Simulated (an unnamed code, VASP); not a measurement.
# Hf2H2CO2 (Hf2C(OH)2 MXene bilayer, AA) in two plane-wave programs

Wanted: the spread between two codes on one cell, functional and k mesh. The cell is taken from a series of runs on this material, whose earlier steps may have relaxed, scaled, displaced or heated it; both programs get it as it stands.

Calculated with the unnamed code; plane waves, with VASP 6.6.1 beside it; r2SCAN with D4.

## 1. The structure

The cell holds 14 atoms: 4 H, 4 O, 4 Hf and 2 C. Its edges and angles: a = 3.261 Å, b = 3.261 Å, c = 34.672 Å, α = 90.0°, β = 90.0°, γ = 120.0°. Vacuum lies along c.

## 2. The unnamed code: single point, r2SCAN with D4

The unnamed code runs on its default PAW (the set named soft_2) files.

With cell and atoms fixed, the geometry can't cause a difference; cores, projectors, grids and the points listed under the comparison can.

File input.yaml:

```yaml
crystal:
  lattice:
    - [3.2606694058, 0.0, 0.0]
    - [-1.6303347029, 2.8238225387, 0.0]
    - [0.0, 0.0, 34.672337186]
  atoms:
    - { symbol: H, position: [0.3333333333, 0.6666666667, 0.2595729256] }
    - { symbol: O, position: [0.3333333333, 0.6666666667, 0.2874374239] }
    - { symbol: Hf, position: [0.6666666667, 0.3333333333, 0.326054003] }
    - { symbol: C, position: [0.0, 0.0, 0.360898095] }
    - { symbol: Hf, position: [0.3333333333, 0.6666666667, 0.3960466408] }
    - { symbol: O, position: [0.6666666667, 0.3333333333, 0.4338495952] }
    - { symbol: H, position: [0.6666666667, 0.3333333333, 0.4619154247] }
    - { symbol: H, position: [0.3333333333, 0.6666666667, 0.5380845753] }
    - { symbol: O, position: [0.3333333333, 0.6666666667, 0.5661504048] }
    - { symbol: Hf, position: [0.6666666667, 0.3333333333, 0.6039533592] }
    - { symbol: C, position: [0.0, 0.0, 0.639101905] }
    - { symbol: Hf, position: [0.3333333333, 0.6666666667, 0.673945997] }
    - { symbol: O, position: [0.6666666667, 0.3333333333, 0.7125625761] }
    - { symbol: H, position: [0.6666666667, 0.3333333333, 0.7404270744] }
kpoints:
  mp_grid: { grid: [18, 18, 1] }
  band_path:
    path: [[0, 0, 0], [0.5, 0, 0], [0.33333333, 0.33333333, 0], [0, 0, 0]]
    npoints: 16
hamiltonian:
  xc: r2scan
  dispersion: d4
scf:
  occupations: { method: fermi_dirac, width: 0.02585 }
  convergence: { dr2_threshold: 1.0e-10 }
efield:
  axis: 3
  dipole_correction: true
  ramp_position: 0.97
  ramp_width: 0.06
  amplitude: 0
output:
  dos: { projected: true, e_range: [-6, 5] }
  bader: true
  write_potential: true
  write_density: true
  volumetric_format: npy
  elf: true
```

Run with:

```console
> dft run input.yaml --threads 4 --pin off --max-ram 12288MiB --backend cpu --events-out ev --progress --plain --runs-dir out
```

Numbers of over 12 decimals in the logs are rounded to 6 here.

The log of the run:

```text
Engine: dft, x86_64-unknown-linux-gnu
Pseudopotentials: kind: paw
Pseudopotential: H, paw, valence charge 1, recommended cutoff 500 eV (meta_gga), H.paw
Pseudopotential: O, paw, valence charge 6, recommended cutoff 500 eV (meta_gga), O.paw
Pseudopotential: Hf, paw, valence charge 26, recommended cutoff 500 eV (meta_gga), Hf.paw
Pseudopotential: C, paw, valence charge 4, recommended cutoff 500 eV (meta_gga), C.paw
Functional definition: r2SCAN
  parameter k0 = 0.174
  parameter k1 = 0.065
  parameter a1 = 4.9479
  exchange = r2scan_x(k0 = k0, k1 = k1, a1 = a1)
  correlation = r2scan_c
Crystal: 14 atoms, lattice volume = 319.247 Å³
Basis set: ecut = 500 eV, 8017 PW (Γ), exchange–correlation on 96×96×1024 points (64 copies of the dense FFT grid, shifted against one another)
Bands: 84, of which v1, the nominal top of the filled ones, is band 70 counted from 1 (69 counted from 0)
Symmetry: 6 space group operations
k-points: 37 of 324 (time reversal used)
Non-local potential: H, projectors of the file, l = 0: 2, l = 1: 1
Non-local potential: O, projectors of the file, l = 0: 2, l = 1: 2, l = 2: 1
Non-local potential: Hf, projectors of the file, l = 0: 3, l = 1: 2, l = 2: 2, l = 3: 3
Non-local potential: C, projectors of the file, l = 0: 2, l = 1: 2, l = 2: 1
PAW form: soft (Blöchl's): semilocal exchange-correlation on the pseudo side does not see the compensation charge
PAW frozen core: O, regenerated for the run's functional (the file was generated under x = pbe(κ = 0.804, μ = 0.219515), c = pbe(β = 0.066725))
PAW frozen core: Hf, regenerated for the run's functional (the file was generated under x = pbe(κ = 0.804, μ = 0.219515), c = pbe(β = 0.066725))
PAW frozen core: C, regenerated for the run's functional (the file was generated under x = pbe(κ = 0.804, μ = 0.219515), c = pbe(β = 0.066725))
PAW one-centre angular grid: H, 302 points (default); XC on 160 Gauss nodes
PAW one-centre angular grid: O, 302 points (default); XC on 160 Gauss nodes
PAW one-centre angular grid: Hf, 974 points (default); XC on 160 Gauss nodes
PAW one-centre angular grid: C, 302 points (default); XC on 239 of its mesh's 2573 points in the sphere
Initial density: superposition of atomic densities (neutral atoms: chi_scale 0, normalization atom), corrected by the library's trained network
Initial wavefunctions: pseudopotential atomic-orbital guess
Functional: x = r2scan, c = r2scan; τ floored in thin density (d = 2e-4 eV/Å³)
SCF iter   1: F=—  HF=-65785.186000 eV  |F-HF|=—  |Δ(HF+E_count)|=         —  Δρ=7.89e-3  dr2=5.69e-1  dr2_τ=8.77e-1  ethr=1.77e-3  p=0.000 e·Å  D=4.82e-13 V/Å  ΔV_dip=-0.00 eV  dr2_dipole=6.05e-8  V_vac-E_F(+/−)=1.68/1.68 eV  ⟨swp⟩=5.9  Hψ=11900  notcnv=0  defer=39
efield: sawtooth ramp at fractional position 0.9700 (set: `efield.ramp_position`, or a place that a band, a saddle search or an elastic batch's reference lends), width 0.0600; the density the first Hamiltonian is built on has a dipole p = 0.000 e·Å; the dipole correction subtracts the counter field D = 4.82e-13 V/Å, which shifts the + side's vacuum level by -0.00 eV against the − side's; the planar-averaged density in the ramp window peaks in size at 2.1e-5 e/Å³
preconditioner: auto → LDOS  [metal: Δε(μ)=0.041 eV  Ē_g=17.982 eV  σ=0.026 eV  W_gap=0.35  n_scr=80 (ndim 8)  ℏωp=23.9 eV  f_vac=0.556  D(μ)=2.68/eV (n_scr^D=12)  β→1.0]
SCF iter   2: F=—  HF=-65785.344344 eV  |F-HF|=—  |Δ(HF+E_count)|=   1.58e-1  Δρ=6.65e-3  dr2=4.06e-1  dr2_τ=1.73e-2  ethr=4.07e-4  p=0.000 e·Å  D=4.77e-6 V/Å  ΔV_dip=-0.00 eV  dr2_dipole=1.33e-6  V_vac-E_F(+/−)=1.67/1.67 eV  ⟨swp⟩=3.1  Hψ=6685  notcnv=0  defer=259
SCF iter   3: F=—  HF=-65785.195486 eV  |F-HF|=—  |Δ(HF+E_count)|=   1.49e-1  Δρ=1.89e-3  dr2=7.05e-2  dr2_τ=1.56e-3  ethr=2.90e-4  p=0.000 e·Å  D=2.40e-5 V/Å  ΔV_dip=-0.00 eV  dr2_dipole=6.97e-10  V_vac-E_F(+/−)=1.82/1.82 eV  ⟨swp⟩=2.3  Hψ=5728  notcnv=0  defer=259
SCF iter   4: F=—  HF=-65785.197566 eV  |F-HF|=—  |Δ(HF+E_count)|=   2.08e-3  Δρ=8.20e-4  dr2=1.28e-2  dr2_τ=2.02e-4  ethr=5.03e-5  p=0.000 e·Å  D=6.45e-6 V/Å  ΔV_dip=-0.00 eV  dr2_dipole=1.72e-9  V_vac-E_F(+/−)=1.95/1.95 eV  ⟨swp⟩=2.7  Hψ=3772  notcnv=0  defer=252
SCF iter   5: F=—  HF=-65785.199270 eV  |F-HF|=—  |Δ(HF+E_count)|=   1.70e-3  Δρ=6.06e-4  dr2=3.72e-3  dr2_τ=1.42e-4  ethr=9.13e-6  p=0.000 e·Å  D=5.18e-6 V/Å  ΔV_dip=-0.00 eV  dr2_dipole=1.67e-10  V_vac-E_F(+/−)=2.15/2.15 eV  ⟨swp⟩=3.0  Hψ=5136  notcnv=0  defer=252
SCF iter   6: F=—  HF=-65785.199425 eV  |F-HF|=—  |Δ(HF+E_count)|=   1.55e-4  Δρ=3.12e-4  dr2=8.73e-4  dr2_τ=5.21e-5  ethr=2.65e-6  p=0.000 e·Å  D=2.57e-6 V/Å  ΔV_dip=-0.00 eV  dr2_dipole=1.95e-9  V_vac-E_F(+/−)=2.22/2.22 eV  ⟨swp⟩=2.4  Hψ=4664  notcnv=0  defer=258
[...]
SCF iter  16: F=—  HF=-65785.200328 eV  |F-HF|=—  |Δ(HF+E_count)|=  2.04e-10  Δρ=2.10e-7  dr2=9.72e-10  dr2_τ=2.09e-11  ethr=2.30e-12  p=0.000 e·Å  D=1.62e-8 V/Å  ΔV_dip=-0.00 eV  dr2_dipole=4.37e-13  V_vac-E_F(+/−)=2.36/2.36 eV  ⟨swp⟩=2.5  Hψ=4225  notcnv=0  defer=259
SCF iter  17: F=—  HF=-65785.200328 eV  |F-HF|=—  |Δ(HF+E_count)|=   2.33e-9  Δρ=1.01e-7  dr2=1.51e-10  dr2_τ=5.46e-12  ethr=1.00e-12  p=0.000 e·Å  D=5.77e-9 V/Å  ΔV_dip=-0.00 eV  dr2_dipole=1.21e-15  V_vac-E_F(+/−)=2.36/2.36 eV  ⟨swp⟩=2.3  Hψ=3746  notcnv=0  defer=259
SCF iter  18: F=-65785.200328 eV  HF=-65785.200328 eV  |F-HF|=1.60e-10  |Δ(HF+E_count)|=   1.05e-9  Δρ=3.37e-8  dr2=1.81e-11  dr2_τ=6.67e-13  ethr=1.00e-12  p=0.000 e·Å  D=6.85e-9 V/Å  ΔV_dip=-0.00 eV  dr2_dipole=7.63e-14  V_vac-E_F(+/−)=2.36/2.36 eV  ⟨swp⟩=13.7  Hψ=11775  notcnv=0
SCF 1 converged in 18 iterations: F = -65785.200328 eV  dr2 = 1.81e-11
  greatest PAW one-centre occupation: 0.998 electrons in one spin orbital (limit 2), on the Hf atom at site 9 (counted from 0), in its partial waves of l = 3
NSCF: frozen V_eff on 49 k-points
efield: sawtooth ramp at fractional position 0.9700 (kept from the solve that this one continues, or follows in the run), width 0.0600; the density the first Hamiltonian is built on has a dipole p = 0.000 e·Å; the dipole correction subtracts the counter field D = 6.85e-9 V/Å, which shifts the + side's vacuum level by -0.00 eV against the − side's; the planar-averaged density in the ramp window peaks in size at 4.9e-6 e/Å³
WARN: The output density's exchange-correlation potential varies sharply where the density is thin. Do not read a vacuum level from v_tot or v_xc, or from such a field of the output density. On a cell that repeats whose density bears no net charge and no dipole along the vacuum's axis use v_es (v_loc + v_h of the components); under efield.dipole_correction with no amplitude use v_es + v_field, which holds any externa [...]
SCF converged after 18 iterations
Free energy (F): -65785.200328 eV
Harris-Foulkes:  -65785.200328 eV  (|F-HF|=1.60e-10)
Internal energy: -65785.194553 eV  (E = F + TS)
E sigma→0 (E₀):  -65785.197441 eV
Entropy (-TS):   -0.005774 eV (-0.412 meV/atom)
Fermi energy:    6.104160 eV
Dipole field:    D = -0.000000 V/Å  (p = -0.000001 e·Å, saw-weighted, corrected)
Work function:   Φ+ = 2.3554 eV   Φ− = 2.3554 eV
Levels:          The Fermi level and band energies are counted from a zero that moves with the ramp; work functions are not
--- Per-component energies (eV) ---
  E_band       = -1635.779000
  E_kinetic    = 2642.971282
  E_local      = -311836.995296  (includes V_loc(G=0)·N_el)
  E_nonlocal   = -4742.467739
  E_hartree    = 154232.902199
  E_xc         = -1560.236592
  E_vxc        = -1782.530246  (∫ρ·V_xc dr)
  E_paw        = -28653.210406  (= ΣΔE_a)
  E_vpaw       = 5521.594014  (= ΣTr[D̂ρ^β])
  E_aug_tail   = 0.002457  (compensation charges beyond the density's cutoff)
  E_vtau       = 95.842092  (kinetic-family band-sum trace: ∫τ·v_τ [+ j·A + Jᵃ·Aᵃ] dr)
  E_efield     = 0.000000  (sawtooth field / dipole correction)
  E_vefield    = 0.000000  (∫n·V_field dr)
  E_ewald      = 124131.340404
  E_disp       = -0.609638  (pairwise vdW)
  E_core_change = 1.108776  (= ΣΔE_core)
  E_smearing   = -0.005774  (= −TS)
  E_closure    = -0.000000  (closes the sum)
  Σ components = -65785.200328   (vs F -65785.200328, Δ=0.00e0)
--- Band table (eV; the first three rows and the last of 37) ---
  k-point 0: bands = [... 66 lower, 3.0305, 3.0305, 5.4547, 5.8929, 5.9102, 6.6751, 6.6751, 6.6753, ... 10 higher]
  k-point 1: bands = [... 66 lower, 2.9993, 2.9996, 5.5124, 5.9515, 5.9623, 6.5046, 6.5057, 6.7588, ... 10 higher]
  k-point 2: bands = [... 66 lower, 2.9227, 2.9230, 5.6544, 6.1040, 6.1041, 6.1236, 6.1283, 6.9824, ... 10 higher]
  k-point 36: bands = [... 66 lower, 2.2438, 2.2439, 7.2649, 7.2673, 7.5835, 7.5835, 7.6408, 7.6408, ... 10 higher]
--- Bader charges: 14 sites ---
  site symbol  charge [e]  shift [e]
     0      H      0.5125     0.0016
     1      O     -1.3735     0.0011
     2     Hf      2.0307     0.0022
     3      C     -2.3337     0.0035
     4     Hf      2.0569     0.0023
     5      O     -1.3884     0.0010
     6      H      0.4955     0.0016
     7      H      0.4955     0.0016
     8      O     -1.3884     0.0010
     9     Hf      2.0568     0.0023
    10      C     -2.3337     0.0035
    11     Hf      2.0308     0.0022
    12      O     -1.3735     0.0011
    13      H      0.5126     0.0016
  estimated error of the sums over rays = 9.1e-4 e
```

Wall time 1.7 min (4 threads of Intel Xeon Platinum 8559C (Emerald Rapids), shared host); peak memory 2.3 GiB.

(Continued in part 2 of 2.)

[Lines on the potential files, build, host, timing and source positions are cut from VASP's logs without a mark.]

[Logs are printed without paths, hosts, clocks, repeated set-up lines and the standing remarks that a program may print on its own settings, such as how far it seeks lower states.]

[Hosts, paths, dates, database ids (printed as entryN), source tags and the programs' standing remarks are cut or masked in the printed files.]

[VASP runs that did not converge can be left out without a line of their own.]
